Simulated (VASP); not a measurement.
# Ge: phonons at the zone centre

Ge, Fd-3m (no. 227), 2 atoms in the cell. PBE, zone-centre phonons; PAW potentials Ge_d (PBE set).

Geometry: relaxed with this functional.

## Input

INCAR:
```
SYSTEM = Ge
  PREC = Accurate
  ENCUT = 560
  EDIFF = 1E-8
  ISMEAR = 0
  SIGMA = 0.02
  LREAL = .FALSE.
  LASPH = .TRUE.
  ALGO = Normal
  NELM = 120
  LWAVE = .FALSE.
  LCHARG = .FALSE.
  GGA = PE
  IBRION = 6
  NFREE = 2
  POTIM = 0.015
  NSW = 1
  ISIF = 2
  KPAR = 2
```

KPOINTS:
```
Automatic mesh
0
Gamma
  8 8 8
  0 0 0
```

POSCAR:
```
Ge
1.0
    0.0000000000      2.8802112754      2.8802112754
    2.8802112754      0.0000000000      2.8802112754
    2.8802112754      2.8802112754      0.0000000000
Ge
2
Direct
    0.7500000000      0.7500000000      0.7500000000
    0.5000000000      0.5000000000      0.5000000000
```

Commands:
```
cat potpaw_PBE.64/Ge_d/POTCAR > POTCAR
mpirun -np 2 vasp_std > vasp.out
```

## Result

- Highest optical mode (cm⁻¹): 261
- Lowest optical mode (cm⁻¹, negative if imaginary): 261

Optical modes at the zone centre:

| cm⁻¹ |
|---|
| 261.1 |
| 261.1 |
| 261.1 |

Limits: this mesh shows next to no band gap under this functional, though the smearing is one for insulators; the cell was relaxed beforehand at a higher cutoff and on a dense mesh; whether these settings would do for relaxing it wasn't tried.

VASP 6.6.1 took 25 s on 2 cores (Intel Xeon 6975P-C (Granite Rapids)), a shared host.
